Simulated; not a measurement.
# The perfect (4,0) C nanotube, part 3 of 4

What gap, if any, does the (4,0) C nanotube have, and how does it change with the functional and under strain?

DFT PBE, plane waves, PAW; relaxation of a wire's period (the session's first sound run).

So far. Step 5 (Levels at the same atoms, level PBEsol, cutoff 420 eV): Bands cross the Fermi level, as under PBE at the relaxed period. Step 6 (Levels at the same atoms, level r2SCAN, cutoff 500 eV): Bands cross the Fermi level, as under PBE at the relaxed period.

## Step 7: Levels at the same atoms, level HSE06, cutoff 420 eV

This step: DFT HSE06, plane waves, PAW; levels of a perfect wire at the PBE geometry.

The atoms stay at the PBE geometry and the functional changes. HSE06 mixes in a quarter of short-range exact exchange, which removes part of the self-interaction that closes gaps; it is dear, so the mesh is thinner and no path is run. Against the first PBE run of this kind, the mesh along the wire has 8 points against 19.

Contents of input.yaml:

```yaml
crystal:
  lattice:
    - [9.932, 0.0, 0.0]
    - [0.0, 9.932, 0.0]
    - [0.0, 0.0, 4.2163403046]
  atoms:
    - { symbol: C, position: [0.330192777, 0.499977252, 0.002066951] }
    - { symbol: C, position: [0.499977252, 0.669761727, 0.002066951] }
    - { symbol: C, position: [0.499977252, 0.330192777, 0.002066951] }
    - { symbol: C, position: [0.669761727, 0.499977252, 0.002066951] }
    - { symbol: C, position: [0.330192777, 0.499977252, 0.331266382] }
    - { symbol: C, position: [0.499977252, 0.669761727, 0.331266382] }
    - { symbol: C, position: [0.499977252, 0.330192777, 0.331266382] }
    - { symbol: C, position: [0.669761727, 0.499977252, 0.331266382] }
    - { symbol: C, position: [0.379906109, 0.620048394, 0.502107729] }
    - { symbol: C, position: [0.379906109, 0.379906109, 0.502107729] }
    - { symbol: C, position: [0.620048394, 0.620048394, 0.502107729] }
    - { symbol: C, position: [0.620048394, 0.379906109, 0.502107729] }
    - { symbol: C, position: [0.379906109, 0.620048394, 0.831225604] }
    - { symbol: C, position: [0.379906109, 0.379906109, 0.831225604] }
    - { symbol: C, position: [0.620048394, 0.620048394, 0.831225604] }
    - { symbol: C, position: [0.620048394, 0.379906109, 0.831225604] }
kpoints:
  mp_grid: { grid: [1, 1, 8] }
scf:
  occupations: { method: fermi_dirac, width: 0.05 }
hamiltonian:
  xc: hse06
```

Launch:

```
$ dft run input.yaml --threads 8 --pin off --max-ram 16384MiB --backend cpu --events-out ev --progress --plain --runs-dir out
```

Numbers of over 12 decimals in the logs are rounded to 6 here.

Log:

```text
exact exchange: scf.exx.singularity resolves to wigner_seitz, which cuts the screened interaction at the faces of the exchange supercell's Wigner-Seitz cell, so that each pair interacts once, at the shortest of its separations (the periodic images that this leaves out come, for a point-like exchange hole, to about 0.005 eV on a filled level). The cut falls within the interaction's reach, and what an exchange supercel [...]
[...]
Crystal: 16 atoms, lattice volume = 415.919 Å³
[...]
k-point 0: bands = [... 28 lower, -3.2041, -2.9525, -2.9393, -1.1100, -1.1100, -0.6559, -0.6559]
  k-point 1: bands = [... 28 lower, -2.8977, -2.8855, -2.2792, -2.0788, -2.0788, 0.2226, 0.2226]
  k-point 2: bands = [... 28 lower, -3.2437, -3.2437, -2.7562, -2.7465, -1.2912, 1.1902, 1.1902]
  k-point 4: bands = [... 28 lower, -5.1525, -5.1525, -2.5272, -2.5221, 0.6084, 0.6144, 2.3234]
  guard bands above this table: 13 of the run's 48 bands. The solve was not asked for them (output.publish_guard_bands: true or output.eigenvalues: true publishes all)
[key lines of the parts left out:]
Free energy (F): -4002.125766 eV
Fermi energy:    -2.023049 eV
```

Elapsed: 12 s, on 8 threads of Intel Xeon 6975P-C (Granite Rapids), shared host; peak memory 3.8 GiB.

## Step 8: Strain along the wire, period over the relaxed period 1.1, k-mesh 1×1×13

This step: DFT PBE, plane waves, PAW; relaxation at a fixed period.

The period is set to 1.1 times the relaxed one and the atoms relax within it: strain changes bond lengths and angles, which shifts the bands against each other. Against the first PBE run of this kind, the mesh along the wire has 13 points against 19.

The cell differs from the one that the last finished run ended in (c 4.216 → 4.638 Å).

Changes to input.yaml since step 7:

```diff
@@ -4,3 +4,3 @@
     - [0.0, 9.932, 0.0]
-    - [0.0, 0.0, 4.2163403046]
+    - [0.0, 0.0, 4.6379743351]
   atoms:
@@ -23,3 +23,4 @@
 kpoints:
-  mp_grid: { grid: [1, 1, 8] }
+  mp_grid: { grid: [1, 1, 13] }
+  band_path: { path: ["Γ", Z], npoints: 50 }
 scf:
@@ -27,2 +28,7 @@
 hamiltonian:
-  xc: hse06
+  xc: pbe
+relax:
+  max_steps: 40
+  f_tol: 0.02
+output:
+  stress: true
```

Log:

```text
Warning: output.stress: scf.convergence.dr2_threshold = 1e-7 eV (the SCF's general default) is looser than the 1.6e-9 eV advised for a printed stress (1e-10 eV for each atom of the cell: 16). What an SCF threshold leaves in a stress goes as its square root, and in the free energy as the threshold itself, and one threshold admits the most on a small cell: [figures from the program's tests cut] Every solve of this run  [...]
[...]
Crystal: 16 atoms, lattice volume = 457.511 Å³
Basis set: ecut = 420 eV, 8995 PW (Γ), exchange–correlation on 144×144×64 points (8 copies of the dense FFT grid, shifted against one another)
Bands: 48, of which v1, the nominal top of the filled ones, is band 32 counted from 1 (31 counted from 0)
Symmetry: 16 space group operations
[...]
k-points: 7 of 13
[...]
SCF iter   1: F=—  HF=-3999.500730 eV  |F-HF|=—  |Δ(HF+E_count)|=         —  Δρ=6.40e-3  dr2=1.59e-1  ethr=1.77e-3  ⟨swp⟩=9.6  Hψ=1921  notcnv=0  defer=46
[...]
SCF iter   6: F=-3999.462322 eV  HF=-3999.462322 eV  |F-HF|=4.79e-8  |Δ(HF+E_count)|=   2.48e-6  Δρ=1.40e-5  dr2=9.68e-7  ethr=1.56e-8  ⟨swp⟩=5.0  Hψ=1206  notcnv=0
SCF 1 converged in 6 iterations: F = -3999.462322 eV  dr2 = 9.68e-7
[...]
relax step   1: F+E_penalty+E_count = -3999.46232239 eV  Δ(F+E_penalty+E_count) = +0.000e0 eV  max|allowed force component| = 7.005e-1 eV/Å  Δτ_max = 0.0000 Å  (6 SCF iters, dr2 threshold 1.00e-5 eV, accepted)
[...]
SCF iter   5: F=-3999.744644 eV  HF=-3999.744651 eV  |F-HF|=7.14e-6  |Δ(HF+E_count)|=   5.79e-5  Δρ=3.16e-5  dr2=1.07e-5  ethr=4.79e-8  ⟨swp⟩=3.7  Hψ=1296  notcnv=0
SCF 2 converged in 5 iterations: F = -3999.744644 eV  dr2 = 1.07e-5
[...]
relax step   2: F+E_penalty+E_count = -3999.74464423 eV  Δ(F+E_penalty+E_count) = -2.823e-1 eV  max|allowed force component| = 2.452e-1 eV/Å  Δτ_max = 0.0396 Å  (5 SCF iters, dr2 threshold 3.07e-5 eV, accepted)
SCF iter   1: F=—  HF=-3999.767096 eV  |F-HF|=—  |Δ(HF+E_count)|=         —  Δρ=1.91e-3  dr2=1.75e-2  ethr=1.35e-4  ⟨swp⟩=3.7  Hψ=817  notcnv=0  defer=66
[...]
SCF iter   5: F=-3999.762885 eV  HF=-3999.762887 eV  |F-HF|=1.79e-6  |Δ(HF+E_count)|=   3.40e-6  Δρ=1.41e-5  dr2=2.47e-6  ethr=5.87e-9  ⟨swp⟩=5.0  Hψ=1218  notcnv=0
SCF 3 converged in 5 iterations: F = -3999.762885 eV  dr2 = 2.47e-6
[...]
relax step   3: F+E_penalty+E_count = -3999.76288547 eV  Δ(F+E_penalty+E_count) = -1.824e-2 eV  max|allowed force component| = 1.932e-1 eV/Å  Δτ_max = 0.0107 Å  (5 SCF iters, dr2 threshold 3.76e-6 eV, accepted)
[... from here on, the SCF cycles and remarks between the steps are left out ...]
relax step   4: F+E_penalty+E_count = -3999.77005926 eV  Δ(F+E_penalty+E_count) = -7.174e-3 eV  max|allowed force component| = 7.156e-2 eV/Å  Δτ_max = 0.0075 Å  (5 SCF iters, dr2 threshold 4.57e-6 eV, accepted)
relax step   5: F+E_penalty+E_count = -3999.77245802 eV  Δ(F+E_penalty+E_count) = -2.399e-3 eV  max|allowed force component| = 4.145e-1 eV/Å  Δτ_max = 0.0273 Å  (7 SCF iters, dr2 threshold 7.02e-7 eV, accepted)
relax step   6: F+E_penalty+E_count = -3999.77756305 eV  Δ(F+E_penalty+E_count) = -5.105e-3 eV  max|allowed force component| = 1.723e-1 eV/Å  Δτ_max = 0.0191 Å  (6 SCF iters, dr2 threshold 2.36e-5 eV, accepted)
relax step   7: F+E_penalty+E_count = -3999.78501932 eV  Δ(F+E_penalty+E_count) = -7.456e-3 eV  max|allowed force component| = 2.068e-1 eV/Å  Δτ_max = 0.0065 Å  (6 SCF iters, dr2 threshold 5.13e-6 eV, accepted)
relax step   8: F+E_penalty+E_count = -3996.06008613 eV  Δ(F+E_penalty+E_count) = +3.725e0 eV  max|allowed force component| = 4.467e0 eV/Å  Δτ_max = 0.1960 Å  (6 SCF iters, dr2 threshold 7.39e-6 eV, rejected (line search))
relax step   9: F+E_penalty+E_count = -3999.79033905 eV  Δ(F+E_penalty+E_count) = -5.320e-3 eV  max|allowed force component| = 1.677e-1 eV/Å  Δτ_max = 0.0059 Å  (10 SCF iters, accepted)
relax step  10: F+E_penalty+E_count = -3999.78657483 eV  Δ(F+E_penalty+E_count) = +3.764e-3 eV  max|allowed force component| = 1.531e-1 eV/Å  Δτ_max = 0.0113 Å  (5 SCF iters, dr2 threshold 1.85e-5 eV, rejected (line search))
relax step  11: F+E_penalty+E_count = -3999.79297659 eV  Δ(F+E_penalty+E_count) = -2.638e-3 eV  max|allowed force component| = 2.897e-2 eV/Å  Δτ_max = 0.0036 Å  (6 SCF iters, accepted)
SCF iter   1: F=—  HF=-3999.792900 eV  |F-HF|=—  |Δ(HF+E_count)|=         —  Δρ=1.68e-4  dr2=1.19e-4  ethr=6.05e-6  ⟨swp⟩=2.0  Hψ=551  notcnv=0  defer=66
[...]
SCF iter   5: F=-3999.793083 eV  HF=-3999.793083 eV  |F-HF|=5.18e-10  |Δ(HF+E_count)|=   6.56e-9  Δρ=9.01e-7  dr2=4.32e-9  ethr=1.39e-10  ⟨swp⟩=3.0  Hψ=1220  notcnv=0
SCF 12 converged in 5 iterations: F = -3999.793083 eV  dr2 = 4.32e-9
[...]
relax step  12: F+E_penalty+E_count = -3999.79308250 eV  Δ(F+E_penalty+E_count) = -1.059e-4 eV  max|allowed force component| = 1.095e-2 eV/Å  Δτ_max = 0.0011 Å  (5 SCF iters, accepted)
[...]
the band table was solved once a step of the walk had ended and its energy, with any forces and stress, was formed, with the checks that follow a solve (2332 applications of the Hamiltonian). They found nothing against the state; the energy, forces and stress were not computed again (output.eigenvalues in the input reference)
[...]
SCF converged after 5 iterations
Free energy (F): -3999.793083 eV
[...]
Internal energy: -3999.745883 eV  (E = F + TS)
E sigma→0 (E₀):  -3999.769483 eV
Entropy (-TS):   -0.047199 eV (-2.950 meV/atom)
Fermi energy:    -1.627111 eV
[...]
--- Forces (eV/Å), atoms counted from 1 ---
  atom   1  C      0.00701597     0.00000000     0.00402525
  atom   2  C      0.00000000    -0.00701597     0.00402525
  atom   3  C      0.00000000     0.00701597     0.00402525
  atom   4  C     -0.00701597     0.00000000     0.00402525
  atom   5  C      0.00701597     0.00000000    -0.00402525
  atom   6  C      0.00000000    -0.00701597    -0.00402525
  atom   7  C      0.00000000     0.00701597    -0.00402525
  atom   8  C     -0.00701597     0.00000000    -0.00402525
  atom   9  C     -0.00372339     0.00372339     0.01094600
  atom  10  C     -0.00372339    -0.00372339     0.01094600
  atom  11  C      0.00372339     0.00372339     0.01094600
  atom  12  C      0.00372339    -0.00372339     0.01094600
  atom  13  C     -0.00372339     0.00372339    -0.01094600
  atom  14  C     -0.00372339    -0.00372339    -0.01094600
  atom  15  C      0.00372339     0.00372339    -0.01094600
  atom  16  C      0.00372339    -0.00372339    -0.01094600
  max |Σ_I F_I| component: 3.47e-18 eV/Å
--- Stress (GPa, compression-positive) ---
       -0.025773       0.000000       0.000000
        0.000000      -0.025773       0.000000
        0.000000       0.000000     -22.063628
  P = ⅓ Tr σ = -7.3717 GPa (-73.717 kbar)
--- Band table (eV; the first three rows and the last of 7) ---
  k-point 0: bands = [... 28 lower, -3.2193, -2.1122, -1.9741, -1.9741, -1.7435, -0.7304, -0.7304, 1.8499, ... 12 higher]
  k-point 1: bands = [... 28 lower, -2.9660, -2.1844, -2.1844, -2.0974, -1.7296, -0.5196, -0.5196, 1.7800, ... 12 higher]
  k-point 2: bands = [... 28 lower, -2.6122, -2.6122, -2.4861, -2.0552, -1.6904, -0.0890, -0.0890, 1.5806, ... 12 higher]
  k-point 6: bands = [... 28 lower, -4.3499, -4.3499, -1.8214, -1.4732, -0.4973, 0.0571, 1.1677, 1.3056, ... 12 higher]
--- Relaxed structure (12 steps of the walk, 10 accepted, 0 SCFs on fresh bases) ---
  F+E_penalty+E_count = -3999.79308250 eV   max|allowed force component| = 1.095e-2 eV/Å
  atoms:
    - { symbol: C, position: [0.332747, 0.499977, 0.00582224] }
    - { symbol: C, position: [0.499977, 0.667208, 0.00582224] }
    - { symbol: C, position: [0.499977, 0.332747, 0.00582224] }
    - { symbol: C, position: [0.667208, 0.499977, 0.00582224] }
    - { symbol: C, position: [0.332747, 0.499977, 0.327511] }
    - { symbol: C, position: [0.499977, 0.667208, 0.327511] }
    - { symbol: C, position: [0.499977, 0.332747, 0.327511] }
    - { symbol: C, position: [0.667208, 0.499977, 0.327511] }
    - { symbol: C, position: [0.385180, 0.614775, 0.500035] }
    - { symbol: C, position: [0.385180, 0.385180, 0.500035] }
    - { symbol: C, position: [0.614775, 0.614775, 0.500035] }
    - { symbol: C, position: [0.614775, 0.385180, 0.500035] }
    - { symbol: C, position: [0.385180, 0.614775, 0.833298] }
    - { symbol: C, position: [0.385180, 0.385180, 0.833298] }
    - { symbol: C, position: [0.614775, 0.614775, 0.833298] }
    - { symbol: C, position: [0.614775, 0.385180, 0.833298] }
```

The job ended after 13 s (8 threads; peak memory 1.5 GiB).

Step by step:

```
step  energy less that of the first step (eV)  largest force component (eV/Å)
   1                                   0.0000                          0.7005
   2                                  -0.2823                          0.2452
   3                                  -0.3006                          0.1932
   4                                  -0.3077                          0.0716
   5                                  -0.3101                          0.4145
   6                                  -0.3152                          0.1723
   7                                  -0.3227                          0.2068
   8                                   3.4022                          4.4668
   9                                  -0.3280                          0.1677
  10                                  -0.3243                          0.1531
  11                                  -0.3307                          0.0290
  12                                  -0.3308                          0.0109
```

Relaxation steps 8, 10 were tried and not accepted.

Forces are held to the 16 operations that the run works with; a distortion that breaks them can't arise in this run.

The atoms that moved most (Å):

```
atom      dx      dy      dz  length
 C10   0.052   0.052  -0.010   0.075
 C14   0.052   0.052   0.010   0.075
  C9   0.052  -0.052  -0.010   0.075
 C12  -0.052   0.052  -0.010   0.075
 C13   0.052  -0.052   0.010   0.075
 C16  -0.052   0.052   0.010   0.075
 C15  -0.052  -0.052   0.010   0.075
 C11  -0.052  -0.052  -0.010   0.075
```

Final coordinates:

```
C
1.0
     9.93200    0.00000    0.00000
     0.00000    9.93200    0.00000
     0.00000    0.00000    4.63797
C
16
Direct
  0.33275 0.49998 0.00582
  0.49998 0.66721 0.00582
  0.49998 0.33275 0.00582
  0.66721 0.49998 0.00582
  0.33275 0.49998 0.32751
  0.49998 0.66721 0.32751
  0.49998 0.33275 0.32751
  0.66721 0.49998 0.32751
  0.38518 0.61477 0.50003
  0.38518 0.38518 0.50003
  0.61477 0.61477 0.50003
  0.61477 0.38518 0.50003
  0.38518 0.61477 0.83330
  0.38518 0.38518 0.83330
  0.61477 0.61477 0.83330
  0.61477 0.38518 0.83330
```

Numbers from this step:

```
energy at zero smearing : -3999.7695 eV
```

Electronic bands along the path, in eV, zero at the Fermi level:

```
  point  band 29  band 30  band 31  band 32  band 33  band 34  band 35  band 36
      Γ    -1.59    -0.49    -0.35    -0.35    -0.12     0.90     0.90     3.48
halfway    -1.58    -1.58    -0.35    -0.21     0.01     2.15     2.15     2.82
      Z    -2.87    -2.87    -0.19     0.16     1.26     1.55     2.78     2.92
```

Bands cross the Fermi level, as under PBE at the relaxed period.

## Step 9: Strain along the wire, period over the relaxed period 1.06, k-mesh 1×1×14

The period is set to 1.06 times the relaxed one and the atoms relax within it: strain changes bond lengths and angles, which shifts the bands against each other. Against the first PBE run of this kind, the mesh along the wire has 14 points against 19.

The cell differs from the one that the last finished run ended in (c 4.638 → 4.469 Å).

Changes to input.yaml since step 8:

```diff
@@ -4,3 +4,3 @@
     - [0.0, 9.932, 0.0]
-    - [0.0, 0.0, 4.6379743351]
+    - [0.0, 0.0, 4.4693207229]
   atoms:
@@ -23,3 +23,3 @@
 kpoints:
-  mp_grid: { grid: [1, 1, 13] }
+  mp_grid: { grid: [1, 1, 14] }
   band_path: { path: ["Γ", Z], npoints: 50 }
```

Log:

```text
[...]
Crystal: 16 atoms, lattice volume = 440.874 Å³
Basis set: ecut = 420 eV, 8603 PW (Γ), exchange–correlation on 144×144×60 points (8 copies of the dense FFT grid, shifted against one another)
Bands: 48, of which v1, the nominal top of the filled ones, is band 32 counted from 1 (31 counted from 0)
Symmetry: 16 space group operations
[...]
- { symbol: C, position: [0.499977, 0.667589, 0.328704] }
    - { symbol: C, position: [0.499977, 0.332366, 0.328704] }
    - { symbol: C, position: [0.667589, 0.499977, 0.328704] }
[...]
- { symbol: C, position: [0.381514, 0.618441, 0.828790] }
    - { symbol: C, position: [0.381514, 0.381514, 0.828790] }
    - { symbol: C, position: [0.618441, 0.618441, 0.828790] }
    - { symbol: C, position: [0.618441, 0.381514, 0.828790] }
[key lines of the parts left out:]
SCF converged after 4 iterations
Free energy (F): -4001.776080 eV
Fermi energy:    -1.832693 eV
P = ⅓ Tr σ = -5.5135 GPa (-55.135 kbar)
```

Wall time 7.5 s (8 threads); peak memory 1.4 GiB.

The steps of the relaxation:

```
step  energy less that of the first step (eV)  largest force component (eV/Å)
   1                                   0.0000                          0.7638
   2                                  -0.1203                          0.2840
   3                                  -0.1287                          0.0883
   4                                  -0.1300                          0.0246
   5                                  -0.1302                          0.0028
```

The run keeps the 16 symmetry operations that it works with, so distortions that break them were not tested.

The atoms that moved most (Å):

```
atom      dx      dy      dz  length
 C10   0.016   0.016   0.011   0.025
 C14   0.016   0.016  -0.011   0.025
  C9   0.016  -0.016   0.011   0.025
 C12  -0.016   0.016   0.011   0.025
 C13   0.016  -0.016  -0.011   0.025
 C16  -0.016   0.016  -0.011   0.025
 C11  -0.016  -0.016   0.011   0.025
 C15  -0.016  -0.016  -0.011   0.025
```

The relaxed structure:

```cif
data_structure
_symmetry_space_group_name_H-M 'P 1'
_symmetry_Int_Tables_number 1
_cell_length_a 9.9320
_cell_length_b 9.9320
_cell_length_c 4.4693
_cell_angle_alpha 90.000
_cell_angle_beta 90.000
_cell_angle_gamma 90.000
_cell_volume 440.87
loop_
_atom_site_label
_atom_site_type_symbol
_atom_site_fract_x
_atom_site_fract_y
_atom_site_fract_z
_atom_site_occupancy
C1 C 0.33237 0.49998 0.00463 1
C2 C 0.49998 0.66759 0.00463 1
C3 C 0.49998 0.33237 0.00463 1
C4 C 0.66759 0.49998 0.00463 1
C5 C 0.33237 0.49998 0.32870 1
C6 C 0.49998 0.66759 0.32870 1
C7 C 0.49998 0.33237 0.32870 1
C8 C 0.66759 0.49998 0.32870 1
C9 C 0.38151 0.61844 0.50454 1
C10 C 0.38151 0.38151 0.50454 1
C11 C 0.61844 0.61844 0.50454 1
C12 C 0.61844 0.38151 0.50454 1
C13 C 0.38151 0.61844 0.82879 1
C14 C 0.38151 0.38151 0.82879 1
C15 C 0.61844 0.61844 0.82879 1
C16 C 0.61844 0.38151 0.82879 1
```

This step gave:

```
energy at zero smearing : -4001.7492 eV
```

Electronic bands along the path, in eV, zero at the Fermi level:

```
  point  band 29  band 30  band 31  band 32  band 33  band 34  band 35  band 36
      Γ    -1.54    -0.38    -0.36     0.42     0.42     0.85     0.85     4.03
halfway    -1.20    -1.20    -0.24    -0.22     0.15     2.41     2.41     3.29
      Z    -2.63    -2.63    -0.07    -0.05     1.77     1.77     3.35     3.39
```

Bands cross the Fermi level, as under PBE at the relaxed period.

(Continued in part 4 of 4.)

[Logs are printed without paths, hosts, clocks, repeated set-up lines and the standing remarks that a program may print on its own settings, such as how far it seeks lower states.]

[Hosts, paths, dates, database ids (printed as entryN), source tags and the programs' standing remarks are cut or masked in the printed files.]
